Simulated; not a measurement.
Method: DFT PBE, scalar-relativistic, plane waves, PAW. All cells share a 420 eV cutoff and Γ-centred k meshes spaced at most about 0.3 Å⁻¹ (about 0.25 or finer for metals, 2π included). No spin polarisation.

These are static total energies at zero pressure.

Compare these two cells of Cu3O2, each relaxed at this level.

A.

```
CELL_PARAMETERS angstrom
2.89861 0.00000 0.00000
-1.44931 2.51027 0.00000
0.00000 0.00000 7.08014
ATOMIC_POSITIONS crystal
Cu 0.00000 0.00000 0.00000
Cu 0.33333 0.66667 0.63566
Cu 0.66667 0.33333 0.36434
O 0.33333 0.66667 0.17418
O 0.66667 0.33333 0.82582
```

B.

```
CELL_PARAMETERS angstrom
5.43743 0.00000 0.00000
-2.71872 4.70896 0.00000
0.00000 0.00000 2.76364
ATOMIC_POSITIONS crystal
Cu 0.50000 0.00000 0.50000
Cu 0.00000 0.50000 0.50000
Cu 0.50000 0.50000 0.50000
O 0.33333 0.66667 0.00000
O 0.66667 0.33333 0.00000
```

Question: Which is lower in energy, and by how much?

Answer: A is lower, by 31 meV/atom. A has space group P-3m1 (No. 164), 10.3 Å³/atom and no gap on its mesh; B has space group P6/mmm (No. 191), 14.2 Å³/atom and no gap. Counting O atoms around Cu (those within 1.25 times the shortest such distance or 1.15 times the sum of covalent radii; a slash parts the counts of unlike sites), A has Cu 3/6 and B has Cu 4. The denser one is the lower, and pressure would at first widen the difference. Both come from invented guesses. The lowest form computed isn't among them: it has space group R-3m (No. 166), 13.4 Å³/atom and lies 165 meV/atom below the best shown.

In P-3m1, P6/mmm an odd number of electrons in the primitive cell allows no gap without spin; a larger cell or a magnetic state could open one. A magnetic state wasn't ruled out in cells without spin, among them P-3m1. No Hubbard U is applied to the 3d shell of Cu. Cells relaxed within their symmetry can be saddle points. Some candidate types were left out of the draw beforehand, so a known form may be missing.
